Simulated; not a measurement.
A trial cell of Ti3AlN4, before relaxation:

```
Ti Al N
1.0
    -2.31734    2.31734    4.63467
     2.31734   -2.31734    4.63467
     2.31734    2.31734   -4.63467
Ti Al N
3 1 4
Direct
  0.75000 0.25000 0.50000
  0.25000 0.75000 0.50000
  0.50000 0.50000 0.00000
  0.00000 0.00000 0.00000
  0.50000 0.00000 0.50000
  0.00000 0.50000 0.50000
  0.25000 0.25000 0.00000
  0.75000 0.75000 0.00000
```

These are results of an electronic-structure code, DFT PBE, scalar-relativistic, plane waves, PAW, not measurements. Cutoff 420 eV, Gaussian smearing, Γ-centred meshes. Cell and atoms relax first on a coarse mesh and then on a finer one. In between, the cell is made exact in the group found at 0.06 Å. In metals the finer mesh still leaves noise of several meV/atom or more. The steps can't lower the symmetry of their start, moments included. Collinear spin, starting moments 1 1 -1 0 0 0 0 0 μB in the order of the atoms; they died out on the coarse mesh, so the last step has no spin.

A guess keeps its type if space group and coordination stay and the shape of the cell changes little (axis ratios within about 15 %, angles within 6°); the volume may change.

Problem. Does it keep its structure type, or change into something else?

Solution. It keeps its type. The symmetry stays I4/mmm (No. 139). The volume per atom shrinks by 24.8 %, from 12.4 to 9.4 Å³. The shortest distance goes from 2.32 Å (Al–N and Ti–N) to 1.99 Å (Al–N). The ratio c/a of the conventional cell changes by a factor of 1.00. Counting neighbours within 15 % of an atom's shortest distance, the start has Al 6, N 6, Ti 6 and the end Al 6, N 6, Ti 6.

The last run used a 12×12×12 mesh for its 8-atom cell and Gaussian smearing of 0.10 eV. Symmetry constrained the relaxation, so the result can be a saddle point. Another cell of Ti3AlN4 relaxed alike, in P4/mmm, lies 25 meV/atom lower, so this cell isn't the stable form at this level.

Wall time of the runs with 8 atoms in the input, where recorded: PBE single point, 74 s; PBE cell relaxation (3 runs), 2.8 to 5.9 min each. They ran on one thread of Intel Xeon at 2.5 GHz (Skylake/Cascade Lake). Launch command: `dft run input.yaml --threads 1 --pin off --max-ram 2560MiB --backend cpu --events-out ev --progress --plain --runs-dir out`. The times give a sense of scale, and aren't a controlled comparison. The hosts were shared, so the times are rough. The program was a development build.
